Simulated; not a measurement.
A generator proposed this cell of SiBr₄.

This is a two-dimensional sheet: the third axis spans vacuum and isn't periodic.

```cif
data_structure
_symmetry_space_group_name_H-M 'P 1'
_symmetry_Int_Tables_number 1
_cell_length_a 6.2164
_cell_length_b 6.2164
_cell_length_c 16.0000
_cell_angle_alpha 90.000
_cell_angle_beta 90.000
_cell_angle_gamma 120.000
_cell_volume 535.45
loop_
_atom_site_label
_atom_site_type_symbol
_atom_site_fract_x
_atom_site_fract_y
_atom_site_fract_z
_atom_site_occupancy
Si1 Si 0.00000 0.00000 0.50000 1
Br1 Br 0.33333 0.66667 0.44117 1
Br2 Br 0.66667 0.33333 0.44117 1
Br3 Br 0.33333 0.66667 0.55883 1
Br4 Br 0.66667 0.33333 0.55883 1
```

Method: DFT PBE, scalar-relativistic, plane waves, PAW. Plane waves to 420 eV, a k mesh through Γ of 3×3×1 on the computed 5-atom cell and Gaussian smearing (0.10 eV); no spin polarisation.

Energies over the elements count from the elements' standard structures at the same level, with no fitted energy shifts. The references include crystalline Br.

Q: What does a single point on this coarse mesh give?

A: The largest force is 16.14 eV/Å, and the energy is +2.15 eV/atom against the elements. The shortest distance is 1.88 Å, so close that the PAW spheres overlap strongly and these values are rough.

Q: How much does it gain on relaxing, and where does it end?

A: Relaxing gains about 1.6 eV/atom (the start's value is from the coarse mesh, so the gain is rough) in 18 ionic steps and ends at +0.51 eV/atom on the finer mesh. The symmetry stays p6/mmm (No. 80). The area per atom shrinks by 35.5 %, from 6.7 to 4.3 Å². The shortest distance goes from 1.88 Å (Br–Br) to 2.88 Å (Br–Br). In-plane cell: a = 4.994 Å, b = 4.994 Å, γ = 120.0°, thickness 3.41 Å between the outermost nuclei. Si at height 1.71 Å has 12 Br at 3.35 Å; Br at height 0.00 Å has 3 Br at 2.88 Å.

The last run used a 9×9×1 mesh for its 5-atom cell and Gaussian smearing of 0.10 eV. The cell is a metal run without spin; a magnetic state may lie lower. The reference form of Br is held partly by dispersion forces, which this level lacks. The relaxation can't lower the symmetry of the start. Symmetry constrained the relaxation, so the result can be a saddle point.

Timing: 4 of the runs behind this (inputs of 5 atoms; 1 unconverged or failed) lasted 6.9 to 71 s of wall time each, on one thread of Arm Neoverse V1. Among them: PBE single point, 6.9 s; PBE cell relaxation (2 runs), 70 to 71 s each. Launch command: `dft run input.yaml --threads 1 --pin off --max-ram 2048MiB --backend cpu --events-out ev --progress --plain --runs-dir out`. Each time covers all that its run computed. The hosts were shared, and the program was a development build.
